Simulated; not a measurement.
HfGeTe, molecular dynamics

Input:

```yaml
crystal:
  lattice:
    - [7.829875, -0.002114, 0.004138]
    - [-0.001057, 3.921475, -0.001293]
    - [0.004544, -0.002841, 8.594137]
  atoms:
    - { symbol: Hf, position: [0.00613, 0.547952, 0.25911] }
    - { symbol: Hf, position: [0.486913, 0.541367, 0.232801] }
    - { symbol: Hf, position: [0.254, 0.000797, 0.764772] }
    - { symbol: Hf, position: [0.755968, 0.996537, 0.752352] }
    - { symbol: Te, position: [0.988813, 0.484027, 0.618665] }
    - { symbol: Te, position: [0.505125, 0.516015, 0.623386] }
    - { symbol: Te, position: [0.233785, 0.996002, 0.375192] }
    - { symbol: Te, position: [0.732574, 0.020489, 0.375562] }
    - { symbol: Ge, position: [0.973875, 0.998128, 0.991406] }
    - { symbol: Ge, position: [0.494512, 0.98027, 0.996063] }
    - { symbol: Ge, position: [0.237024, 0.509356, 0.003468] }
    - { symbol: Ge, position: [0.735511, 0.490058, 0.004419] }
kpoints:
  mp_grid: { grid: [2, 4, 2] }
magnetization:
  spin_polarized: false
scf:
  occupations: { method: gaussian, width: 0.1 }
  max_iter: 100
hamiltonian:
  pseudopotentials: { kind: paw }
  xc: pbe
basis:
  ecutwfc: 420
md:
  timestep: 1.0
  n_steps: 8
  ensemble: nvt_langevin
  temperature: 600.0
  initial_velocities: maxwell_boltzmann
  seed: 969532
total_charge: -4
```

Run with:

```bash
dft run input.yaml --threads 2 --pin off --max-ram 2560MiB --backend cpu --events-out ev --progress --plain --runs-dir out
```

Origin of the cell: a strained cell with displaced atoms, so it need not be a known compound.

Output (shortened):

```
SCF iter   1: F=—  HF=-107937.456269 eV  Δρ=8.56e-2  dr2=2.03e1  defer=11
SCF iter   2: F=—  HF=-107931.538866 eV  Δρ=3.57e-2  dr2=4.85e0  defer=172
SCF iter   3: F=—  HF=-107929.722316 eV  Δρ=1.81e-2  dr2=1.53e0  defer=172
SCF iter   4: F=—  HF=-107929.175378 eV  Δρ=6.83e-3  dr2=4.15e-1  defer=173
SCF iter   5: F=—  HF=-107929.213498 eV  Δρ=2.92e-3  dr2=5.33e-2  defer=173
[… 4 lines left out …]
SCF iter  10: F=—  HF=-107929.175786 eV  Δρ=6.16e-5  dr2=2.35e-5  defer=173
SCF iter  11: F=—  HF=-107929.175959 eV  Δρ=1.92e-5  dr2=2.09e-6  defer=173
SCF iter  12: F=—  HF=-107929.175959 eV  Δρ=1.06e-5  dr2=4.25e-7  defer=173
SCF iter  13: F=—  HF=-107929.175959 eV  Δρ=4.97e-6  dr2=1.02e-7
SCF iter  14: F=-107929.175959 eV  HF=-107929.175959 eV  Δρ=2.49e-6  dr2=2.99e-8
md step     0: t =     0.00 fs  T =   550.0 K  F+E_penalty+E_count = -107929.175959 eV  E_kin = 0.853116 eV  (14 SCF iters)
md step     1: t =     1.00 fs  T =   552.7 K  F+E_penalty+E_count = -107929.178581 eV  E_kin = 0.857270 eV  (6 SCF iters)
md step     2: t =     2.00 fs  T =   566.0 K  F+E_penalty+E_count = -107929.181250 eV  E_kin = 0.877971 eV  (6 SCF iters)
md step     3: t =     3.00 fs  T =   584.7 K  F+E_penalty+E_count = -107929.183961 eV  E_kin = 0.906943 eV  (6 SCF iters)
md step     4: t =     4.00 fs  T =   600.0 K  F+E_penalty+E_count = -107929.186492 eV  E_kin = 0.930700 eV  (6 SCF iters)
md step     5: t =     5.00 fs  T =   599.9 K  F+E_penalty+E_count = -107929.188205 eV  E_kin = 0.930488 eV  (6 SCF iters)
md step     6: t =     6.00 fs  T =   579.1 K  F+E_penalty+E_count = -107929.189014 eV  E_kin = 0.898221 eV  (6 SCF iters)
md step     7: t =     7.00 fs  T =   576.7 K  F+E_penalty+E_count = -107929.189230 eV  E_kin = 0.894591 eV  (6 SCF iters)
md step     8: t =     8.00 fs  T =   604.0 K  F+E_penalty+E_count = -107929.189561 eV  E_kin = 0.936871 eV  (6 SCF iters)
SCF 9 converged in 6 iterations: F = -107929.189561 eV  dr2 = 7.69e-9
SCF converged after 6 iterations
Free energy (F): -107929.189561 eV
Harris-Foulkes:  -107929.189561 eV  (|F-HF|=5.40e-9)
[… 25 lines left out …]
  atom   5  Te     0.577195     0.440605     0.718006
  atom   6  Te    -0.707956    -0.116783     0.632299
  atom   7  Te     1.224542     1.242186     0.276131
  atom   8  Te     0.478541    -0.132820    -0.552044
  atom   9  Ge     0.918531     0.004202     0.831441
  atom  10  Ge    -0.017995     0.436323    -0.063362
  atom  11  Ge    -0.127990    -0.353285    -0.099421
  atom  12  Ge     0.402568     0.491306    -0.035863
  max |Σ_I F_I| component: 3.20e-5 eV/Å
--- MD trajectory: 8 steps, t = 0.0 → 8.0 fs ---
  final state: T = 604.0 K   F+E_penalty+E_count = -107929.189561 eV   E_kin = 0.936871 eV
```

Self-consistency was reached.

The input was spoiled on purpose: a charge that the system can't hold.

Time: 100 s on 2 threads of Intel(R) Xeon(R) Platinum 8488C (Sapphire Rapids), with other jobs on the host, peak memory 0.92 GiB, from the program's own first density.
